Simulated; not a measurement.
Theory: DFT PBE, scalar-relativistic, plane waves, PAW. Settings: cutoff 420 eV, Γ-centred meshes spaced at most about 0.3 Å⁻¹, and about 0.25 Å⁻¹ or finer for metals (2π included), Gaussian smearing. No spin polarisation.

Each guess is relaxed in cell and atoms at zero pressure, on a coarse mesh first where it starts far from rest and then on a converged one. The steps can't lower the symmetry of the start, but it can rise. Energies are static (0 K, no zero-point motion).

Two unrelaxed guesses for Ge2BiO2:

A.

Space group P6mm (No. 183). a = 4.345 Å, b = 4.345 Å, c = 5.317 Å, α = 90.00°, β = 90.00°, γ = 120.00°
```tsv
atom	site	symmetry	x	y	z
Ge	2b	3m.	0.3333	0.6667	0.7265
Bi	1a	6mm	0.0000	0.0000	0.3369
O	2b	3m.	0.3333	0.6667	0.9774
```

B.

Space group P-3m1 (No. 164). a = 4.031 Å, b = 4.031 Å, c = 6.948 Å, α = 90.00°, β = 90.00°, γ = 120.00°
```json
{"atom": "Ge", "site": "2d", "symmetry": "3m.", "x": "0.3333", "y": "0.6667", "z": "0.7099"}
{"atom": "Bi", "site": "1a", "symmetry": "-3m.", "x": "0.0000", "y": "0.0000", "z": "0.0000"}
{"atom": "O", "site": "2c", "symmetry": "3m.", "x": "0.0000", "y": "0.0000", "z": "0.7042"}
```

Task: Where do they end, and which end is lower?

Result: B ends lower, by 70 meV/atom. A: P6mm at 17.4 Å³/atom → P6mm at 16.6 Å³/atom; B: P-3m1 at 19.6 Å³/atom → P-3m1 at 18.2 Å³/atom. Counting O atoms around Bi and Ge (those within 1.25 times the shortest such distance or 1.15 times the sum of covalent radii, 1.27 where that leaves under three; the shortest distance is added where it exceeds 1.18 times the sum of covalent radii), the end of A has Ge 1, Bi 6 from 2.6 Å and the end of B has Ge 3, Bi 2 from 2.6 Å. The end of A holds Ge–Ge nets (shortest 2.61 Å); in the end of B the shortest Ge–Ge distance is 3.08 Å. End of A. Conventional cell: a = 4.512 Å, c = 4.718 Å. Ge is surrounded by 1 O at 1.86 Å and 3 Ge at 2.61 Å; Bi has 6 O at 2.62 Å; O is surrounded by 1 Ge at 1.86 Å, 3 O at 2.61 Å and 3 Bi at 2.62 Å. End of B. Conventional cell: a = 3.390 Å, c = 9.132 Å. Ge has 3 O at 2.12 Å; Bi is surrounded by 2 O at 2.56 Å; O is surrounded by 3 Ge at 2.12 Å and 1 Bi at 2.56 Å.

Ends held by symmetry can be saddle points. Neither end is the lowest form computed: that has space group I4/mmm (No. 139) and lies 106 meV/atom below the better end. No dispersion correction is applied, so the spacing and binding between layers, chains or molecules are poorly described (P-3m1, P6mm), and this can change margins and order among such cells. These runs have no spin–orbit coupling, which can matter for Bi. In P-3m1, P6mm an odd number of electrons in the primitive cell allows no gap without spin; a larger cell or a magnetic state could open one. Some candidate types were left out of the draw beforehand, so a known form may be missing.
